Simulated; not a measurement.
TlBr in the rocksalt structure, relaxed with r2SCAN in a PAW code. It is cubic, Fm-3m (No. 225); a = 6.681 Å in the conventional setting, 37.28 Å³ an atom. Tl is surrounded by 6 Br at 3.34 Å; Br is surrounded by 6 Tl at 3.34 Å.

The axes x, y and z are those of this cell:
```
Tl Br
1.0
     0.00000    3.34072    3.34072
     3.34072    0.00000    3.34072
     3.34072    3.34072    0.00000
Tl Br
1 1
Direct
  0.00000 0.00000 0.00000
  0.50000 0.50000 0.50000
```

Unstrained: With PBE the gap is 2.168 eV and direct, at L. r2SCAN gives a direct gap of 2.504 eV at L. HSE06 gives a direct gap of 2.863 eV at L. Meshes: PBE 6×6×6, r2SCAN 6×6×6, HSE06 4×4×4. Strains are changes of length per length. After each strain the atoms were relaxed again with r2SCAN within the symmetry that the strain leaves, so tilts or polar shifts that break it weren't tested; points keep the names that they have in the unstrained zone. Values at 0 K without nuclear motion; spin polarisation is off, and the phase may be a hypothetical one.

Question: One strain changed the r2SCAN stress by xx +0.15, yy +0.15, zz +1.02 GPa (compression positive) and the gap by -0.076 eV (PBE), -0.079 eV (r2SCAN), -0.089 eV (HSE06). Which kind of strain was it, and roughly how large?

Answer: Uniaxial -1.98 % along z, other directions held. The pattern of the stress gives the kind; the size needs the stiffness, so it is an estimate.

Question: Apply uniaxial +3.86 % along [111], other directions held. How far does the gap move, against the unstrained cell?

Answer: PBE: the gap goes from 2.168 to 2.198 eV (+0.030 eV); it turns from direct (L) to indirect (L → L [(0, 0, -1/2)]). r2SCAN: the gap goes from 2.504 to 2.533 eV (+0.029 eV); it turns from direct (L) to indirect (L → L [(0, 0, -1/2)]). HSE06: the gap goes from 2.863 to 2.905 eV (+0.042 eV); it turns from direct (L) to indirect (L → L [(0, 0, -1/2)]). The r2SCAN energy rises by 3.7 meV an atom.

Question: One strain changed the r2SCAN stress by xx +0.59, yy +0.59, zz +0.15 GPa (compression positive) and the gap by -0.077 eV (PBE), -0.080 eV (r2SCAN), -0.090 eV (HSE06). Which kind of strain was it, and roughly how large?

Answer: Biaxial -1.06 % in x and y, z held. The pattern of the stress gives the kind; the size needs the stiffness, so it is an estimate.

Spin-orbit coupling is left out; in compounds of Pb, Bi, Tl or Hg it can lower a gap by up to about 1 eV, split its edges or invert the bands.

The meshes of the hybrids are coarse, so their gaps aren't converged to the digits shown.

Time and hardware: 15 timed runs behind this (inputs of 2 atoms) took 0.66 to 25 s of wall time each (median 2.3 s), on 2 to 4 threads of Arm Neoverse V1 (where recorded). For example: PBE single point (3 runs), 0.66 to 0.78 s each on 4 threads; PBE band structure, 1.5 s on 2 threads; r2SCAN single point (4 runs), 1.6 to 2.3 s each on 2 to 4 threads; r2SCAN relaxation, 6.9 s on 2 threads; PBE relaxation, 7.7 s on 2 threads; HSE06 single point (4 runs), 12 to 25 s each on 2 to 4 threads. Launch command of the longest: `dft run input.yaml --threads 2 --pin off --max-ram 2211MiB --backend cpu --events-out ev --progress --plain --runs-dir out`. This isn't a like-for-like benchmark. Some hosts were shared, and the program was a development build.
